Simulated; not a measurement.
Level of theory: DFT PBE, scalar-relativistic, plane waves, PAW. The screen uses 420 eV, coarse Γ-centred meshes (up to 0.6 Å⁻¹ on the start cell), Gaussian smearing of 0.2 eV, tolerances of 0.08 eV/Å and 0.8 GPa and 16 steps at most, with the symmetry of each start kept. No spin polarisation. Energies are free energies per atom, good to about 0.1 eV/atom between metallic cells, end volumes are rough, and groups of ends are read at 0.1 Å.

Two trial cells of Mg₂Cd₃S₂, not yet relaxed:

A.

```yaml
crystal:
  lattice:
    - [-1.84000, 1.84000, 10.90000]
    - [1.84000, -1.84000, 10.90000]
    - [1.84000, 1.84000, -10.90000]
  atoms:
    - { symbol: Mg, position: [0.19000, 0.19000, 0.00000] }
    - { symbol: Mg, position: [0.81000, 0.81000, 0.00000] }
    - { symbol: Cd, position: [0.57200, 0.57200, 0.00000] }
    - { symbol: Cd, position: [0.42800, 0.42800, 0.00000] }
    - { symbol: Cd, position: [0.00000, 0.00000, 0.00000] }
    - { symbol: S, position: [0.69000, 0.69000, 0.00000] }
    - { symbol: S, position: [0.31000, 0.31000, 0.00000] }
```

B.

```yaml
crystal:
  lattice:
    - [6.05650, 0.00000, 0.00000]
    - [-3.02825, 5.24508, 0.00000]
    - [0.00000, 0.00000, 5.07418]
  atoms:
    - { symbol: Mg, position: [0.33333, 0.66667, 0.50000] }
    - { symbol: Mg, position: [0.66667, 0.33333, 0.50000] }
    - { symbol: Cd, position: [0.74405, 0.00000, 0.50000] }
    - { symbol: Cd, position: [0.00000, 0.74405, 0.50000] }
    - { symbol: Cd, position: [0.25595, 0.25595, 0.50000] }
    - { symbol: S, position: [0.33333, 0.66667, 0.00000] }
    - { symbol: S, position: [0.66667, 0.33333, 0.00000] }
```

Question: Does the order of the two change on relaxation?

Answer: As given, A is lower by 1.38 eV/atom. Relaxed, A is lower by 0.55 eV/atom, so the order holds. A goes from I4/mmm at 21.1 Å³/atom to I4/mmm at 22.9 Å³/atom and gains 0.03 eV/atom. B goes from P-62m at 23.0 Å³/atom to P-62m at 34.3 Å³/atom and gains 0.86 eV/atom. The closest pair in A goes from Cd–S at 2.57 Å to Mg–S at 2.58 Å. The closest pair in B goes from Mg–Cd at 2.29 Å to Mg–S at 2.30 Å. At the end: counting Cd or Mg atoms around S (for each partner element, those within 1.25 times its shortest distance or 1.15 times the sum of covalent radii, where it is the nearest in units of that sum or under 1.3; a plus sign parts groups by distance over the sum of covalent radii), A has S 5+1 and B has S 2.

Of two of the runs behind this (PBE cell relaxation; inputs of 7 atoms), the shorter needed 39 s of wall time and the longer 80 s, on one thread of Intel Xeon 6975P-C (Granite Rapids). Launch command: `dft run input.yaml --threads 1 --pin off --max-ram 2560MiB --backend cpu --events-out ev --progress --plain --runs-dir out`. The hosts were shared, so the times are rough. The program was a development build.
